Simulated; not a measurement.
Theory: DFT PBE, scalar-relativistic, plane waves, PAW. Settings: cutoff 420 eV, Γ-centred meshes spaced at most about 0.3 Å⁻¹, and about 0.25 Å⁻¹ or finer for metals (2π included), Gaussian smearing. Spin is collinear.

Each guess is relaxed in cell and atoms at zero pressure, on a coarse mesh first where it starts far from rest and then on a converged one. The steps can't lower the symmetry of the start, but it can rise. Energies are static (0 K, no zero-point motion).

Two unrelaxed guesses for RuBrCl₄:

A. (collinear spin from parallel moments)

```
CELL_PARAMETERS angstrom
4.67732 0.00000 0.00000
0.00000 4.67732 0.00000
0.00000 0.00000 6.72132
ATOMIC_POSITIONS crystal
Ru 0.00000 0.00000 0.00000
Br 0.50000 0.50000 0.50000
Cl 0.50000 0.00000 0.76315
Cl 0.00000 0.50000 0.23685
Cl 0.50000 0.00000 0.23685
Cl 0.00000 0.50000 0.76315
```

B. (collinear spin from parallel moments)

```
CELL_PARAMETERS angstrom
0.00000 4.31393 4.31393
4.31393 0.00000 4.31393
4.31393 4.31393 0.00000
ATOMIC_POSITIONS crystal
Ru 0.00000 0.00000 0.00000
Br 0.75000 0.75000 0.75000
Cl 0.87913 0.37362 0.37362
Cl 0.37362 0.37362 0.37362
Cl 0.37362 0.87913 0.37362
Cl 0.37362 0.37362 0.87913
```

Question: Where do they end, and which end is lower?

Answer: A ends lower, by 0.98 eV/atom. A: P4/mmm at 24.5 Å³/atom → P4/mmm at 28.6 Å³/atom; B: F-43m at 26.8 Å³/atom → F-43m at 22.4 Å³/atom. The shortest distance is 2.50 Å (Ru–Cl) in the end of A and 2.87 Å (Cl–Cl) in the end of B. End of A. Conventional cell: a = 4.119 Å, c = 10.118 Å. Ru is surrounded by 8 Cl at 2.50 Å; Cl has 2 Ru at 2.50 Å, 5 Cl at 2.83–2.91 Å, 8 Cl at 4.06–4.12 Å and 2 Br at 4.18 Å; Br has 4 Br at 4.12 Å and 8 Cl at 4.18 Å (long contacts). End of B. Conventional cell: a = 8.134 Å. Ru has 12 Cl at 3.37 Å and 4 Br at 3.52 Å; around Cl lie 6 Cl at 2.87–2.89 Å, 3 Ru at 3.37 Å and 3 Br at 3.37 Å; Br is surrounded by 12 Cl at 3.37 Å and 4 Ru at 3.52 Å.

Ends held by symmetry can be saddle points. Neither end is the lowest form computed: that has space group P-43m (No. 215) and lies 273 meV/atom below the better end. Even the lowest of the cells shown lies +0.06 eV/atom against the elements. Weakly bound directions are ill-defined at this level, which has no dispersion term (P4/mmm), and this can change margins and order among such cells. The magnetic state reached may not be the lowest. Some structure types and database cells were kept out of the candidates from the start, so a known form may be missing.
